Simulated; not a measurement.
# PtTe (zincblende structure)

Computed with an electronic-structure code (plane waves, PAW, 500 eV cutoff): r²SCAN, scalar-relativistic, collinear spin, Γ-centred 10×10×10 mesh, 0.05 eV Gaussian smearing; PAW files: the program's generated set soft_2.

```cif
data_structure
_symmetry_space_group_name_H-M 'P 1'
_symmetry_Int_Tables_number 1
_cell_length_a 4.2252
_cell_length_b 4.2252
_cell_length_c 4.2252
_cell_angle_alpha 60.000
_cell_angle_beta 60.000
_cell_angle_gamma 60.000
_cell_volume 53.34
loop_
_atom_site_label
_atom_site_type_symbol
_atom_site_fract_x
_atom_site_fract_y
_atom_site_fract_z
_atom_site_occupancy
Pt1 Pt 0.00000 0.00000 0.00000 1
Te1 Te 0.25000 0.25000 0.25000 1
```

This is a trial structure; measured cells of the compound in the Crystallography Open Database are in space groups R-3m, P63/mmc.

Magnetic state: non-magnetic, site spin moments none.

The cell is relaxed to zero pressure at this level.

Path: Γ–X–U | K–Γ–L–W–X, with Γ = (0.000, 0.000, 0.000), X = (-0.500, -0.500, 0.000), U = (-0.375, -0.375, 0.250), K = (-0.375, 0.000, 0.375), L = (0.000, 0.000, 0.500), W = (-0.500, -0.250, 0.250) in reciprocal vectors of the calculation's cell.

Question: Is it a metal or an insulator, and if it has a gap, where are the band edges on this path?

Answer: A metal: bands cross the Fermi level.

Bands as a text map, energy in eV from the Fermi level (dashes), each leg drawn with the same width, + spin up, o spin down, # both:
```
  4.86 |  ## ##  ##     ###                #        #   
  4.57 |       #########   #                         ###
  4.29 |   ####                           #             
  4.00 |  #                 #                           
  3.71 |                                 #              
  3.43 | #                   #    ###   #               
  3.14 |                         #   ###                
  2.86 |#                     ###                       
  2.57 | #                   ##  #                      
  2.29 |#                   #  ## #                     
  2.00 |                     ##                         
  1.71 | ##                #       #                    
  1.43 |                         #  #                   
  1.14 |  #               #  #       #                  
  0.86 |   #                #         ###               
  0.57 |                 #               ##             
  0.29 |   #                #     #      #              
  0.00 |----#--------------#---------------#------------
 -0.29 |                #                 # #           
 -0.57 |    ##        ##           #         #####      
 -0.86 |            ##    ##               #      ##    
 -1.14 |      #  ###                                ##  
 -1.43 |     # #######   #                  #       ####
 -1.71 |              #####         #        #    ##    
 -2.00 |                #                     ####      
 -2.29 |      #       ##             #      ##          
 -2.57 |           ###                # ####  #####     
 -2.86 |   ###########                ####   ###########
        Γ      X      UK       Γ       L       W       X
```

For elements this heavy, spin–orbit coupling would shift levels and gaps; it isn't included here.

Timing: the run behind this (2 atoms in its input, 2 SCF iterations) took 64 s (wall time) on 2 threads of Arm Neoverse V1, with a peak memory of 0.57 GiB. Launch command: `dft run input.yaml --threads 2 --pin off --max-ram 2662MiB --backend cpu --events-out ev --progress --plain --runs-dir out`. The host was shared, and the program was a development build.
